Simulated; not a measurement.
Free-standing sheet of WSO (a trial structure of the 1H type), relaxed with PBE+D3(BJ):

```yaml
crystal:
  lattice:
    - [2.98855, 0.00000, 0.00000]
    - [-1.49427, 2.58816, 0.00000]
    - [0.00000, 0.00000, 32.00000]
  periodic: [true, true, false]
  atoms:
    - { symbol: W, position: [0.00000, 0.00000, 0.50487] }
    - { symbol: O, position: [0.33333, 0.66667, 0.54142] }
    - { symbol: S, position: [0.33333, 0.66667, 0.45371] }
```

Computed with an electronic-structure code, DFT PBE+D3(BJ), scalar-relativistic, plane waves, PAW. Plane waves to 420 eV, a k mesh through Γ of 12×12×1 on the computed 3-atom cell and Gaussian smearing (0.02 eV); no spin polarisation. The sheet is isolated along c (Coulomb cut-off).

```json
{"Band gap on the sampled k points": "1.67 eV", "Least direct gap": "2.40 eV", "Ionisation potential from the Kohn-Sham band edge": "6.48 eV (top face), 4.83 eV (bottom face)", "Electron affinity from the Kohn-Sham band edge": "4.81 eV (top face), 3.16 eV (bottom face)"}
```

(1) What does r2SCAN give at the same atoms (12×12×1 mesh, 500 eV)?

Spin-orbit coupling is left out, which matters for the bands of heavy elements.

## Answers

(1) Band gap on the sampled k points 1.78 eV; least direct gap 2.61 eV; ionisation potential from the Kohn-Sham band edge 6.76 eV (top face), 5.01 eV (bottom face); electron affinity from the Kohn-Sham band edge 4.98 eV (top face), 3.23 eV (bottom face).

Wall time of the runs with 3 atoms in the input: r2SCAN single point, 30 s; PBE+D3(BJ) single point, 55 s. They ran on one thread (processor not recorded). The times give a sense of scale, and aren't a controlled comparison. The program was a development build.
